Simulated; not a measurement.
## BaLi$_{4}$Si$_{2}$: reading a single point

```xyz
7
Lattice="4.5850 0.0788 -0.0091 0.1123 6.6229 -0.0954 -0.0121 -0.0883 6.1477" Properties=species:S:1:pos:R:3 pbc="T T T"
Li    0.2481    1.4990    3.8658
Li    0.0967    5.0424    3.6900
Li    2.0327    1.5899    2.3573
Li    2.5130    5.0121    2.5638
Si    4.3957    3.3369    1.7111
Si    2.3464    6.4708    4.0349
Ba    0.3724    6.4645    0.4513
```

Level: a composed functional ({exchange: rpbe, correlation: lda}), no spin polarisation; 420 eV; 4×3×3 (shifted by 0.5, 0.5, 0.5 steps) mesh; methfessel-paxton occupations (width 0.0731 eV); the program, fixed geometry.

Electronic structure: It is a metal, with about 6.5 states/eV a cell as the mean within 0.25 eV of the Fermi level, mostly Si p (86 %).
Stress: The pressure is 2.9 GPa (compression positive), so with the atoms held at these fractions the cell would first expand; the forces are large, so a full relaxation may end otherwise. The principal stresses 0.8, 1.7, 6.3 GPa differ, so its shape would change too.
Charges: Bader charges in e: Ba +1.10, Li +0.82, Si -2.49 to -1.89. In the mean Ba gives up most and Si takes most.
Forces: The largest is on Li4: 2.66 eV/Å, components (0.03, -2.11, -1.62). It makes 171° with the line to a nearest neighbour, Si6 at 2.08 Å, pointing away from it.

Origin: a cell with a point defect, so it need not be a known compound. Caveats: the k mesh is coarse if the cell is a metal; atoms or cell far from equilibrium; forces of this functional can be a tenth off on these datasets.

Run time: the run behind this (7 atoms in its input) took 76 s (wall time) on one thread (processor not recorded). The program was a development build.
